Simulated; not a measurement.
Level of theory: DFT PBE, scalar-relativistic, plane waves, PAW. Settings: cutoff 420 eV, Γ-centred meshes spaced at most about 0.3 Å⁻¹ (2π included), Gaussian smearing. No spin polarisation.

These are static total energies at zero pressure.

Compare these two cells of Al3Ga2Sb5, each relaxed at this level.

A.

```cif
data_structure
_symmetry_space_group_name_H-M 'R3m:H'
_symmetry_Int_Tables_number 160
_cell_length_a 4.3995
_cell_length_b 4.3995
_cell_length_c 53.8646
_cell_angle_alpha 90.000
_cell_angle_beta 90.000
_cell_angle_gamma 120.000
_cell_volume 902.90
loop_
_atom_site_label
_atom_site_type_symbol
_atom_site_symmetry_multiplicity
_atom_site_Wyckoff_symbol
_atom_site_fract_x
_atom_site_fract_y
_atom_site_fract_z
_atom_site_occupancy
Al1 Al 3 a 0.66667 0.33333 0.28326 1
Al2 Al 3 a 0.00000 0.00000 0.15003 1
Al3 Al 3 a 0.66667 0.33333 0.08322 1
Ga1 Ga 3 a 0.33333 0.66667 0.21673 1
Ga2 Ga 3 a 0.33333 0.66667 0.01668 1
Sb1 Sb 3 a 0.00000 0.00000 0.00001 1
Sb2 Sb 3 a 0.33333 0.66667 0.26669 1
Sb3 Sb 3 a 0.00000 0.00000 0.20007 1
Sb4 Sb 3 a 0.66667 0.33333 0.13334 1
Sb5 Sb 3 a 0.33333 0.66667 0.06664 1
```

B.

```cif
data_structure
_symmetry_space_group_name_H-M 'I-4m2'
_symmetry_Int_Tables_number 119
_cell_length_a 4.3991
_cell_length_b 4.3991
_cell_length_c 31.0967
_cell_angle_alpha 90.000
_cell_angle_beta 90.000
_cell_angle_gamma 90.000
_cell_volume 601.79
loop_
_atom_site_label
_atom_site_type_symbol
_atom_site_symmetry_multiplicity
_atom_site_Wyckoff_symbol
_atom_site_fract_x
_atom_site_fract_y
_atom_site_fract_z
_atom_site_occupancy
Al1 Al 4 e 0.50000 0.50000 0.39979 1
Al2 Al 2 b 0.50000 0.50000 0.00000 1
Ga1 Ga 4 e 0.50000 0.50000 0.20020 1
Sb1 Sb 4 f 0.50000 0.00000 0.34982 1
Sb2 Sb 4 f 0.00000 0.50000 0.44990 1
Sb3 Sb 2 c 0.00000 0.50000 0.25000 1
```

Question: Which placement of the atoms is lower in energy, and by how much?

Answer: They are level within the accuracy (under 1 meV/atom apart). The two share one framework of sites and differ in which element sits where. A has Al and Ga ordered on zinc blende sites, space group R3m (No. 160), 30.1 Å³/atom and a gap of 0.29 eV on its mesh; B has Al and Ga ordered on zinc blende sites, space group I-4m2 (No. 119), 30.1 Å³/atom and a gap of 0.56 eV. Counting Sb atoms around Al and Ga (those within 1.25 times the shortest such distance or 1.15 times the sum of covalent radii, 1.27 where that leaves under three), A and B both have Al 4, Ga 4. In A, Al on its first site has 4 Sb at 2.69–2.70 Å; Ga on its first site has 4 Sb at 2.69 Å; around Sb on its first site lie 3 Ga at 2.69 Å and 1 Al at 2.70 Å; 7 more sites not described. In B, Al on a site of symmetry 2mm has 4 Sb at 2.69–2.70 Å; around Ga lie 4 Sb at 2.69 Å; Sb on a site of symmetry 2mm has 2 Al at 2.69 Å and 2 Ga at 2.69 Å; 3 more sites not described. Both come from invented guesses. Shaken at random and relaxed again, A came back. Shaken at random and relaxed again, B came back.

Spin–orbit coupling, which can matter for Sb, is left out. Kohn–Sham gaps at this level usually fall short of measured ones. The missing spin–orbit coupling can work the other way here.
